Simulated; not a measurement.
## Calculated gradients around a point defect for LiF with oxygen replacing F

Defect: oxygen replacing F, cell charge -1, 54 atoms; a supercell of LiF (rock salt type, Fm-3m) built from a COD entry, with the ions relaxed around the defect (PBE).

```cif
data_Li27OF26
_symmetry_space_group_name_H-M 'Fm-3m'
_symmetry_Int_Tables_number 225
_cell_length_a 12.0840
_cell_length_b 12.0840
_cell_length_c 12.0840
_cell_angle_alpha 90.000
_cell_angle_beta 90.000
_cell_angle_gamma 90.000
loop_
_atom_site_label
_atom_site_type_symbol
_atom_site_symmetry_multiplicity
_atom_site_Wyckoff_symbol
_atom_site_fract_x
_atom_site_fract_y
_atom_site_fract_z
Li1 Li 32 f 0.3345 0.8345 0.8345
Li2 Li 24 e 0.5000 0.0000 0.8458
Li6 Li 48 h 0.8331 0.1669 0.0000
Li27 Li 4 a 0.0000 0.5000 0.5000
O O 4 b 0.5000 0.0000 0.0000
F29 F 48 i 0.6696 0.1696 0.0000
F32 F 32 f 0.8333 0.1667 0.1667
F42 F 24 e 0.0000 0.5000 0.3338
```

One atom of each set is listed; the run and its k-mesh use a cell of 54 atoms with edges of 8.54, 8.54, 8.54 Å.

Computed with an electronic-structure code: DFT, r2SCAN, plane waves and PAW, scalar-relativistic, 500 eV cutoff, Γ-centred 3×3×3 k-points, Fermi–Dirac smearing 0.01 eV, cell charge -1.

Conventions: |V_zz| ≥ |V_yy| ≥ |V_xx|, η = (V_xx − V_yy)/V_zz, C_Q = eQV_zz/h.

Moments used: Q(17O) = -25.58 mb; Q(7Li) = -40.10 mb. A dash for C_Q marks nuclei without such a moment.

Problem. List the sites by distance from the defect with their parameters.

Solution. The run is not spin-polarised.

```tsv
site	atoms alike	distance (Å)	to the next image (Å)	V_zz (10²¹ V/m²)	η	C_Q (MHz)
O	1	0.00	8.54	0.00	–	0
Li2	6	1.86	7.35	-0.29	0.00	0.282
F29	12	2.90	5.65	-0.64	0.94	–
Li1	8	3.46	6.06	0.007	0.00	-0.007
F42	6	4.03	6.37	-0.26	0.00	–
Li6	12	4.50	4.50	0.026	0.08	-0.025
F32	8	4.93	4.93	0.13	0.00	–
Li27	1	6.04	6.04	0.00	–	0
```

In the pure host every site is cubic and has no gradient, so all of these come from the defect and its images; values under about 0.05 can also be noise of the relaxation.

The impurity has 6 Li at 1.86 Å.

The defect repeats with the cell of 54 atoms, so it feels its images. Li6, F32 and Li27 lie about as near to a second image as to the first, so V_zz and η there (zeros too) aren't those beside a lone defect. The relaxation keeps the site symmetry m-3m of the start, so the impurity can't leave its site; a start off the site could end lower. A uniform background compensates the cell's charge. With these PAW files V_zz is typically within 2 to 3 % of all-electron values, but misses above 10 % occur on Li. Where η is near 1 the sign of V_zz means little.

Run time: the run behind this (54 atoms in its input) took 49 s of wall time on one thread of Intel Xeon 6975P-C (Granite Rapids), with a peak memory of 2 GiB. Launch command: `dft run input.yaml --threads 1 --pin off --max-ram 3072MiB --backend cpu --events-out ev --progress --plain --runs-dir out`. The machine was shared with other jobs. The program was a development build.
